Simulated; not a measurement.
## A substitution in RbAcSe2

Level of theory: DFT, PBEsol, scalar-relativistic, spin polarisation where moments were expected; plane waves to 600 eV with PAW datasets, Gaussian smearing of 0.05 eV.

RbAcSe2 was relaxed to zero pressure in the NaFeO2-type structure, built from a prototype.

Symmetry: R-3m, No. 166, trigonal system. The conventional cell has a = 4.547 Å, b = 4.547 Å, c = 23.648 Å, α = 90.00°, β = 90.00°, γ = 120.00°. Around Rb (site symmetry -3m) lie 6 Se at 3.48 Å. Ac (site symmetry -3m) has 6 Se at 3.10 Å as nearest neighbours. Se (site symmetry 3m) has 3 Ac at 3.10 Å and 3 Rb at 3.48 Å as nearest neighbours. Neighbours are those within 15 % of a site's shortest distance, so a longer bond may be listed from one end only.

Results for RbAcSe2: a (Å) 4.547, c (Å) 23.648, V (Å³/atom) 35.28, shortest unlike bond (Å) 3.10, gap (eV) 2.37, B0 (GPa) 31, E_f (eV/atom) -1.77.

Question: All Se is replaced by Te and the cell relaxed again in the same space group. What comes out?

Answer: RbAcTe2: a (Å) 4.805, c (Å) 25.243, V (Å³/atom) 42.06, shortest unlike bond (Å) 3.31, gap (eV) 1.76, B0 (GPa) 25, E_f (eV/atom) -1.45.

The volume changes by +19.2 %, or +6.0 % in mean length, and the shortest unlike bond by 0.21 Å. The bulk modulus goes from 31.4 to 24.7 GPa, as V^−1.4: with like bonding the larger cell is the softer. The formation energy moves by 0.32 eV/atom, so RbAcSe2 is the more strongly bound against its own elements.

Whether RbAcSe2 and RbAcTe2 form in this structure isn't claimed. The heavy elements are treated without spin–orbit coupling. The PAW datasets are PBE ones. The gaps are differences of one-electron levels. E_f is the formation energy from the elements run alike, at 0 K, without zero-point energy or dispersion between the molecules, chains or layers of the solid elements; it is good to about 0.01 eV/atom as a calculation.

All runs used the PAW datasets of the set soft_2.

Wall-clock times with 4 atoms in the input, where recorded: PBEsol fixed-volume relaxation (8 runs), 42 to 51 s each; PBEsol single point (2 runs), 47 to 54 s each. They ran on 4 threads of Arm Neoverse N1. Launch command: `dft run input.yaml --threads 4 --pin off --max-ram 4096MiB --backend cpu --events-out ev --progress --plain --runs-dir out`. Each time covers all that its run computed. The hosts were shared, so the times are rough. The program was a development build.
